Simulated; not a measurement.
# Structure relaxation of CrCl3

Theory: DFT PBE, scalar-relativistic, plane waves, PAW. Cutoff 420 eV, Γ-centred k mesh, Gaussian smearing, collinear spin, first started from parallel moments.

The start puts CrCl3 on the BiF3 (D0_3) structure type (Fm-3m, No. 225), with Cr in place of Bi, Cl in place of F, at a guessed volume.

```
Cr Cl
1.0
     0.00000    3.67546    3.67546
     3.67546    0.00000    3.67546
     3.67546    3.67546    0.00000
Cr Cl
1 3
Cartesian
  0.0000 0.0000 0.0000
  3.6755 3.6755 3.6755
  1.8377 1.8377 1.8377
  5.5132 5.5132 5.5132
```

Cell and atoms relax at zero pressure; the relaxation can't lower the symmetry of the start. After a coarse first stage the cell is made exact in the group found at 0.06 Å.

The zero of energy is the elements' standard structures at the same level (Cl₂ as a molecule); no fitted shifts are applied.

Problem. Which crystal results?

Solution. It keeps Fm-3m (No. 225). The result has the BiF3 (D0_3) structure. Conventional cell: a = 6.744 Å. Around Cr lie 8 Cl at 2.92 Å and 6 Cl at 3.37 Å; Cl on Wyckoff site b (1 atom of the primitive cell) has 8 Cl at 2.92 Å and 6 Cr at 3.37 Å; around Cl on Wyckoff site c (2 atoms of the primitive cell) lie 4 Cl at 2.92 Å, 4 Cr at 2.92 Å and 6 Cl at 3.37 Å.

```xyz
4
Lattice="0.0000 3.3718 3.3718 3.3718 0.0000 3.3718 3.3718 3.3718 0.0000" Properties=species:S:1:pos:R:3 pbc="T T T"
Cr    0.0000    0.0000    0.0000
Cl    3.3718    3.3718    3.3718
Cl    1.6859    1.6859    1.6859
Cl    5.0577    5.0577    5.0577
```

Problem. What are its volume, energy, gap and moment?

Solution. The volume per atom is 19.17 Å³. The density is 3.43 g/cm³. The energy over the elements is 0.06 eV/atom. The gap on the 12×12×12 mesh is 0 eV (a metal). The net moment per atom is 0.75 μB. The largest site moment is 3.75 μB.

The final run used a 12×12×12 mesh on its 4-atom cell and 0.10 eV smearing. For metals, differences of a few meV/atom aren't resolved. Symmetry constrained the relaxation, so the result can be a saddle point. The steps took about 90 core-seconds in all.

Cost: 3 runs of about 1.4 core-minutes in all, on Arm Neoverse V1 (shared hosts).